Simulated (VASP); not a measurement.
The system is NiO.

```
Ni O
1.0
     0.00000    2.06217    2.06217
     2.06217    0.00000    2.06217
     2.06217    2.06217    0.00000
Ni O
1 1
Cartesian
  0.0000 0.0000 0.0000
  3.0933 3.0933 3.0933
```

The cell was built by a generator and needn't be a form met in nature.

Base run:

- Program: VASP 6.6.1
- Functional: PBE
- Potentials or basis: VASP PAW PBE potentials, release 64 (Ni, O)
- Cutoff: 520 eV
- k mesh: 11 × 11 × 11
- Occupations: fermi-dirac, width 0.05 eV
- Spin: collinear spin, ferromagnetic start
- Starting moments: [1.0, 0.0] μB

Its results: band gap on the k mesh none (metal or under the smearing width); pressure 60.6 GPa; net moment 1.01 μB per cell; site moments Ni +0.80; O +0.18 μB.

Problem. The run is repeated on the same cell with these changes: functional from PBE to r2SCAN; further incar settings from ALGO = Normal; EDIFF = 1e-07; NBANDS = 19 to ALGO = Normal; EDIFF = 1e-06. What comes out?

Solution. Band gap on the k mesh none (metal or under the smearing width); pressure 63.3 GPa; net moment 1.99 μB per cell; site moments Ni +1.58; O +0.39 μB.

Caveats: the pressure on the cell as given is tens of GPa; a cell with one magnetic atom can't hold antiferromagnetic order, which such compounds often take; semilocal functionals often make such compounds metallic where correlation or magnetic order opens a gap, which also shifts bond lengths; the PAW data sets were made with another functional, which shifts forces and pressure a little (some runs).

Wall times with 2 atoms in the input: r2SCAN single point, 69 s on one MPI rank of Intel Xeon Platinum 8488C (Sapphire Rapids); PBE single point, 78 s on one MPI rank of Intel Xeon Platinum 8375C (Ice Lake). Launch command: `mpirun -np 1 vasp_std > vasp.out`. The times give a sense of scale, and aren't a controlled comparison. The hosts were shared, so the times are rough.
